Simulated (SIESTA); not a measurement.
The system is GaF.

```
Ga F
1.0
     3.24153    0.00000    0.00000
     0.00000    3.24153    0.00000
     0.00000    0.00000    3.21859
Ga F
1 1
Cartesian
  0.0000 0.0000 0.0000
  1.6208 1.6208 1.6093
```

The cell was built by a generator and needn't be a form met in nature.

The cell isn't the ideal one: relaxed by the run before.

Base run:

```yaml
Program: SIESTA 5.4.2
Functional: RPBE
Potentials_or_basis: PseudoDojo 0.4 standard (PBE files)
Basis: DZP (energy shift 0.002 Ry; radii capped at 9.5 bohr)
Grid_cutoff: 800 Ry
Energy_shift: 0.002 Ry
k_mesh: 6 × 6 × 6
Occupations: fermi-dirac, width 0.05 eV
Spin: no spin polarisation
```

Its results: band gap on the k mesh 0.76 eV, indirect (least direct gap 1.25 eV); pressure 0.3 GPa.

The run is repeated on the same cell with these changes: k mesh from 6 × 6 × 6 to 7 × 7 × 5. What comes out?

Band gap on the k mesh 2.02 eV, indirect (least direct gap 2.18 eV); pressure 0.0 GPa.

Caveats: semicore shells carry a single zeta, which can move pressures by several GPa and volumes by a few percent; the potentials were made for another functional, which shifts forces and pressure; the basis of atomic orbitals isn't converged, which shifts pressures, moduli and gaps; an odd mesh through Γ misses points on the zone boundary, where band edges often lie (some runs).

Of two timed runs behind this (inputs of 2 atoms), the shorter took 64 s of wall time and the longer 73 s, on one thread of Intel Xeon Platinum 8581C (Emerald Rapids). The hosts were shared with other jobs, which can slow a run.
